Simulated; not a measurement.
**B(P,Sb): orderings on the zincblende lattice**

Small ordered supercells, each relaxed with r2SCAN in a plane-wave code; x is the share of Sb. They stand for particular orderings, not for the random alloy. The cells were built from prototypes, so some may not be known phases; spin polarisation is off.

- B₄SbP₃ (R3m, 8 atoms): space group R3m (No. 160), trigonal; a = 3.340 Å, c = 32.826 Å in the conventional setting, 13.21 Å³ an atom. P is surrounded by 4 B at 1.92–2.03 Å; P is surrounded by 4 B at 1.96–2.03 Å; P is surrounded by 4 B at 1.97–2.02 Å; Sb is surrounded by 4 B at 2.13–2.29 Å; B is surrounded by 4 P at 1.96–2.03 Å; B is surrounded by 4 P at 1.97–2.03 Å; B is surrounded by 3 P at 2.02 Å and 1 Sb at 2.29 Å; B is surrounded by 1 P at 1.92 Å and 3 Sb at 2.13 Å.
- B₄SbP₃ (P-43m, 8 atoms): space group P-43m (No. 215), cubic; a = 4.716 Å in the conventional setting, 13.11 Å³ an atom. P is surrounded by 4 B at 2.00 Å; B is surrounded by 3 P at 2.00 Å and 1 Sb at 2.17 Å; Sb is surrounded by 4 B at 2.17 Å.
- B₃SbP₂ (Imm2, 6 atoms): space group Imm2 (No. 44), orthorhombic; conventional cell a = 3.362 Å, b = 10.096 Å, c = 4.782 Å, 13.53 Å³ an atom. P has 4 B at 1.96–2.01 Å; B has 3 P at 1.97–2.01 Å and 1 Sb at 2.27 Å; Sb has 4 B at 2.20–2.27 Å; B has 2 P at 1.96 Å and 2 Sb at 2.20 Å.
- B₂SbP (Cm, 8 atoms): it is monoclinic, Cm (No. 8); a = 11.409 Å, b = 3.449 Å, c = 6.021 Å, β = 99.8° in the conventional setting, 14.59 Å³ an atom. P is surrounded by 4 B at 1.98–2.03 Å; Sb is surrounded by 4 B at 2.22–2.27 Å; P is surrounded by 4 B at 1.94–2.05 Å; Sb is surrounded by 4 B at 2.21–2.29 Å; B is surrounded by 2 P at 2.03 Å and 2 Sb at 2.25–2.27 Å; B is surrounded by 2 P at 1.98 Å and 2 Sb at 2.22 Å; B is surrounded by 3 P at 1.99–2.05 Å and 1 Sb at 2.29 Å; B is surrounded by 1 P at 1.94 Å and 3 Sb at 2.21–2.24 Å.
- B₃Sb₂P (Imm2, 6 atoms): it is orthorhombic, Imm2 (No. 44); conventional cell a = 3.534 Å, b = 10.615 Å, c = 5.022 Å, 15.70 Å³ an atom. Around P lie 4 B at 1.95–2.07 Å; around B lie 2 P at 2.07 Å and 2 Sb at 2.28 Å; around Sb lie 4 B at 2.24–2.28 Å; around B lie 1 P at 1.95 Å and 3 Sb at 2.24–2.27 Å.
- B₄Sb₃P (Amm2, 8 atoms): it is orthorhombic, Amm2 (No. 38); conventional cell a = 3.591 Å, b = 7.179 Å, c = 10.170 Å, 16.38 Å³ an atom. P is surrounded by 4 B at 2.02–2.13 Å; Sb is surrounded by 4 B at 2.19–2.31 Å; Sb is surrounded by 4 B at 2.20–2.27 Å; B is surrounded by 2 P at 2.13 Å and 2 Sb at 2.31 Å; B is surrounded by 1 P at 2.02 Å and 3 Sb at 2.25–2.27 Å; B is surrounded by 4 Sb at 2.19–2.20 Å.
- B₄Sb₃P (Pmm2, 8 atoms): the symmetry is Pmm2 (No. 25, orthorhombic); conventional cell a = 3.582 Å, b = 7.181 Å, c = 5.070 Å, 16.31 Å³ an atom. P is surrounded by 4 B at 1.98–2.09 Å; B is surrounded by 2 P at 2.09 Å and 2 Sb at 2.27 Å; Sb is surrounded by 4 B at 2.22–2.27 Å; B is surrounded by 1 P at 1.98 Å and 3 Sb at 2.25–2.31 Å; Sb is surrounded by 4 B at 2.23–2.31 Å; B is surrounded by 4 Sb at 2.22–2.23 Å.

d is direct, i indirect.

| cell | x | volume (Å³/atom) | gap, PBE (eV) | gap, r2SCAN (eV) | gap, HSE06 (eV) |
| --- | --- | --- | --- | --- | --- |
| B₄SbP₃ (R3m, 8 atoms) | 0.250 | 13.21 | – | 0.29 i (Γ → (0.234, 0.234, -0.182)) | 0.74 i (Γ → (0.234, 0.234, -0.182)) |
| B₄SbP₃ (P-43m, 8 atoms) | 0.250 | 13.11 | 0.93 i (Γ → Γ–X (0.33)) | 1.07 i (Γ → Γ–X (0.35)) | 1.57 i (Γ → Γ–X (0.35)) |
| B₃SbP₂ (Imm2, 6 atoms) | 0.333 | 13.53 | 0.59 i (Γ → G₀–X (0.60)) | 0.72 i (Γ → G₀–X (0.60)) | 1.18 i (Γ → G₀–X (0.60)) |
| B₂SbP (Cm, 8 atoms) | 0.500 | 14.59 | – | 0.70 i (Γ → (0.409, 0.409, -0.198)) | 1.18 i (Γ → (0.409, 0.409, -0.198)) |
| B₃Sb₂P (Imm2, 6 atoms) | 0.667 | 15.70 | 0.48 i (Γ → G₀–X (0.60)) | 0.59 i (Γ → G₀–X (0.62)) | 1.03 i (Γ → G₀–X (0.62)) |
| B₄Sb₃P (Amm2, 8 atoms) | 0.750 | 16.38 | 0.50 i (Γ → T) | 0.60 i (Γ → T) | 1.03 i (Γ → T) |
| B₄Sb₃P (Pmm2, 8 atoms) | 0.750 | 16.31 | 0.52 i (Γ → Γ–Z (0.30)) | 0.62 i (Γ → Γ–Z (0.31)) | 1.08 i (Γ → Γ–Z (0.31)) |

Task: Which of the orderings at x = 0.250 has the lowest r2SCAN energy?

Result: B₄SbP₃ (P-43m, 8 atoms); above it B₄SbP₃ (R3m, 8 atoms) by 10 meV an atom.

Task: Which of the orderings at x = 0.750 has the lowest r2SCAN energy?

Result: B₄Sb₃P (Pmm2, 8 atoms); above it B₄Sb₃P (Amm2, 8 atoms) by 33 meV an atom.

Spin-orbit coupling is left out, which matters wherever the heavy atoms make up the band edges.

Where an edge lies off the special points, it is a point of the mesh or the k point where a search put PBE's edge or least direct gap, reused for the other functionals, whose own edges may lie a little apart.

Coordinates of k points refer to the reciprocal vectors of the primitive cell of the runs.

The meshes of the hybrids are coarse, so their gaps aren't converged to the digits shown.

Wall-clock times with 6 to 8 atoms in the input: PBE band structure (7 runs), 2.6 to 31 s each; r2SCAN single point (7 runs), 2.8 to 39 s each; PBE relaxation (6 runs), 6.4 s to 1.8 min each; r2SCAN relaxation (7 runs), 7.6 s to 1.9 min each; HSE06 single point (7 runs), 33 s to 11 min each. They ran on 4 threads of various AMD EPYC, Arm Neoverse and Intel Xeon processors. Launch command: `dft run input.yaml --threads 4 --pin off --max-ram 6451MiB --backend cpu --events-out ev --progress --plain --runs-dir out`. This isn't a like-for-like benchmark. The hosts were shared, so the times are rough. The program was a development build.
